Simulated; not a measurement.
rocksalt-structured LaAs

Level of theory: DFT, PBE, scalar-relativistic, no spin polarisation; plane waves to 420 eV with PAW datasets, 10×10×10 k-mesh, Gaussian smearing of 0.05 eV; PAW files: the program's generated set soft_2.

```cif
data_structure
_symmetry_space_group_name_H-M 'Fm-3m'
_symmetry_Int_Tables_number 225
_cell_length_a 6.1951
_cell_length_b 6.1951
_cell_length_c 6.1951
_cell_angle_alpha 90.000
_cell_angle_beta 90.000
_cell_angle_gamma 90.000
_cell_volume 237.76
loop_
_atom_site_label
_atom_site_type_symbol
_atom_site_symmetry_multiplicity
_atom_site_Wyckoff_symbol
_atom_site_fract_x
_atom_site_fract_y
_atom_site_fract_z
_atom_site_occupancy
La1 La 4 b 0.50000 0.00000 0.00000 1
As1 As 4 a 0.00000 0.00000 0.00000 1
```

The start was a prototype's sites filled with these elements; the Crystallography Open Database holds the compound in this structure.

Cell and atoms are those of this level's equilibrium.

The run used a cell of 2 atoms; the mesh refers to it.

| Item | Value |
| --- | --- |
| Volume | 29.72 Å³/atom |
| f electrons (orthogonalised atomic orbitals) | La 0.19 |
| Formation energy from the elements (0 K, uncorrected) | -1.57 eV/atom |
| Bulk modulus (Birch–Murnaghan) | 65 GPa |
| Pressure derivative B0′ | 4.0 |

(1) Estimate the band gap at this level of theory (PBE).

(2) Estimate the Bader charges at this level of theory (PBE).

Answers:

(1) zero (semimetal).

(2) La 1.58; As -1.58 e.

Bader charges against formal ones: La +1.58 (+3), As −1.58 (−3). The cations give up 53 % of the formal charge; Bader charges stay under formal ones because the anions' density reaches into the cations' basins, the more so the higher the formal charge and the softer the anion.

Formal charges La³⁺, As³⁻ balance and leave closed shells on every ion, yet the run finds no gap: the anions' valence bands overlap the cations' empty bands by 0.2 eV on the mesh. Semilocal functionals make gaps too small, by up to about 1 eV in such compounds, so the real crystal may have a narrow gap or be a semimetal.

**The experiment.** The Crystallography Open Database holds a cell as deposited of cubic LaAs (space group Fm-3m), temperature not stated (1993): a = 6.151 Å, 29.09 Å³/atom.

**Comparison.** The computed cell (6.195 Å, 29.72 Å³/atom) differs from the database's by +2.2 % in volume, about +0.7 % in length. PBE usually overestimates volumes by a few per cent.

For elements this heavy, spin–orbit coupling would shift levels and gaps; it isn't included here.

Cost: 8 of the runs behind this (PBE single point; inputs of 2 atoms) took 0.96 to 7.2 s of wall time each (median 1.2 s), on 2 threads of Intel Xeon Platinum 8488C (Sapphire Rapids). Launch command: `dft run input.yaml --threads 2 --pin off --max-ram 3072MiB --backend cpu --events-out ev --progress --plain --runs-dir out`. The hosts were shared with other jobs. The program was a development build.
